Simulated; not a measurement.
**5 guesses for GaSbTe2S and where they end**

Level of theory: DFT PBE, scalar-relativistic, plane waves, PAW. All cells share a 420 eV cutoff and Γ-centred k meshes spaced at most about 0.3 Å⁻¹ (about 0.25 or finer for metals, 2π included). No spin polarisation in the final relaxations.

Each guess was relaxed in cell and atoms at zero pressure, within the symmetry of its start. Temperature and zero-point effects are left out. Coordination counts S or Sb atoms around Ga and Te (for each partner element, those within 1.25 times its shortest distance or 1.15 times the sum of covalent radii, where it is the nearest in units of that sum or under 1.3; a plus sign parts groups by distance over the sum of covalent radii; the shortest distance is added where it exceeds 1.18 times the sum of covalent radii; a slash parts the counts of unlike sites).

```csv
guess,made from,start group,V start (Å³/atom),end group,V end (Å³/atom),coordination at the end,gap on mesh (eV),E over the lowest end (meV/atom)
1,random cell,P4mm,30.5,P4mm,34.0,"Ga 4 from 3.4 Å, Te 2",0,243
2,NaLiZnS2 type,P3m1,28.3,P3m1,29.2,"Ga 3, Te 3",0,0
3,GdAlZnGe2 type,P3m1,31.0,P3m1,31.4,"Ga 3 from 3.2 Å, Te 3/4",0,332
4,random cell,Pmmm,33.6,Pmmm,32.8,"Ga 2+8 from 5.8 Å, Te 1",0,277
5,EuTaNO2 type,P4/mmm,25.0,?,?,?,?,?
```

Guess 5 as it starts:

```cif
data_structure
_symmetry_space_group_name_H-M 'P4/mmm'
_symmetry_Int_Tables_number 123
_cell_length_a 4.9688
_cell_length_b 4.9688
_cell_length_c 5.0609
_cell_angle_alpha 90.000
_cell_angle_beta 90.000
_cell_angle_gamma 90.000
_cell_volume 124.95
loop_
_atom_site_label
_atom_site_type_symbol
_atom_site_symmetry_multiplicity
_atom_site_Wyckoff_symbol
_atom_site_fract_x
_atom_site_fract_y
_atom_site_fract_z
_atom_site_occupancy
Ga1 Ga 1 c 0.50000 0.50000 0.00000 1
Sb1 Sb 1 a 0.00000 0.00000 0.00000 1
Te1 Te 2 e 0.50000 0.00000 0.50000 1
S1 S 1 d 0.50000 0.50000 0.50000 1
```

**Question.** Fill in the missing row: what does this guess relax into, and where does it rank?

**Answer.** It ends in space group P4/mmm (No. 123), with a = 5.392 Å, c = 4.925 Å, 28.6 Å³/atom and no gap. It lies 0.46 eV/atom over the lowest end, above guess 3 and so the highest of the set. Counting S or Sb atoms around Ga and Te, this end has Ga 2, Te 2 and the lowest (guess 2) has Ga 3, Te 3.

```xyz
5
Lattice="5.3918 0.0000 0.0000 0.0000 5.3918 0.0000 0.0000 0.0000 4.9246" Properties=species:S:1:pos:R:3 pbc="T T T"
Ga    2.6959    2.6959    0.0000
Sb    0.0000    0.0000    0.0000
Te    2.6959    0.0000    2.4623
Te    0.0000    2.6959    2.4623
S     2.6959    2.6959    2.4623
```

The zero of energy is the elements' standard structures at the same level; no fitted shifts are applied.

**Question.** Is the lowest end bound against the elements?

**Answer.** Yes: its formation energy is −0.07 eV/atom. Whether it is stable depends on the other phases of the system, which aren't compared here.

Weakly bound directions are ill-defined at this level, which has no dispersion term (P3m1 at 29.2 Å³/atom, P4mm), and this can change margins and order among such cells. These runs have no spin–orbit coupling, which can matter for Sb and Te. The reference forms of S and Te are held partly by dispersion forces, which this level lacks. Cells relaxed within their symmetry can be saddle points. A lower structure may well exist outside this small set. Some candidate types were left out of the draw beforehand, so a known form may be missing.

Timing: 5 of the runs behind this (PBE cell relaxation; inputs of 5 atoms) took 85 s to 2.7 min of wall time each (median 1.7 min), on one thread of Intel Xeon 6975P-C (Granite Rapids). Launch command: `dft run input.yaml --threads 1 --pin off --max-ram 2560MiB --backend cpu --events-out ev --progress --plain --runs-dir out`. The hosts were shared, so the times are rough. The program was a development build.
